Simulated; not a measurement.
## What hybrid functionals make of CeS2

```
Ce S
1.0
     0.00000    3.28385    3.28385
     3.28385    0.00000    3.28385
     3.28385    3.28385    0.00000
Ce S
1 2
Direct
  0.00000 0.00000 0.00000
  0.25000 0.25000 0.25000
  0.75000 0.75000 0.75000
```

All runs: unnamed code, plane waves and PAW, scalar-relativistic (no spin–orbit coupling), 4×4×4 k-mesh, Gaussian smearing of 0.05 eV, no spin polarisation. Semilocal reference PBE: gap 0.85 eV, pressure 0.0 GPa. The hybrids carry no U.

What gap and pressure does wPBEh give at this geometry?

Gap 1.67 eV, pressure -1.9 GPa.

And the other functionals?


```
                                                                                    functional      gap  pressure (GPa)  cutoff (eV)  core-seconds
HSE06-type hybrid with an exact-exchange fraction of 0.15 and a screening parameter of 0.5 Å⁻¹  1.09 eV            -1.2          420            60
                                      PBE0-type hybrid with an exact-exchange fraction of 0.05  1.14 eV            -0.6          420            50
                                PBE0-type hybrid with an exact-exchange fraction taken as 1/ε∞  1.22 eV            -0.8          420            96
                                                                                         wPBEh  1.67 eV            -1.9          420            61
                                                                                         HSE06  1.67 eV            -2.7          420            62
                                       PBE0-type hybrid with an exact-exchange fraction of 0.2  2.06 eV            -2.2          420            55
                                                                                          PBE0  2.38 eV            -2.7          420            63
```

In the PBE0 form the gap grows almost linearly with the exact-exchange fraction, by 0.61 eV for each tenth. HSE06 has the same quarter of exact exchange as PBE0 but screens its long-range part, and its gap is 0.71 eV narrower. The dielectric-dependent PBE0 form takes the fraction 0.065 = 1/ε∞, that is ε∞ = 15.4. On shared hosts the hybrid runs at the reference's cutoff took roughly 17 to 34 times the core time of the semilocal one on the same mesh, with some more bands.

Caveats: core times come from shared hosts and scatter; gaps are read on a coarse mesh; stress loosely converged; the structure is a database's computed cell or a hypothetical one, not a measured crystal.

Hardware for the timed runs behind this: 4 threads of Arm Neoverse N1. The machines were shared, and the program was a development build.
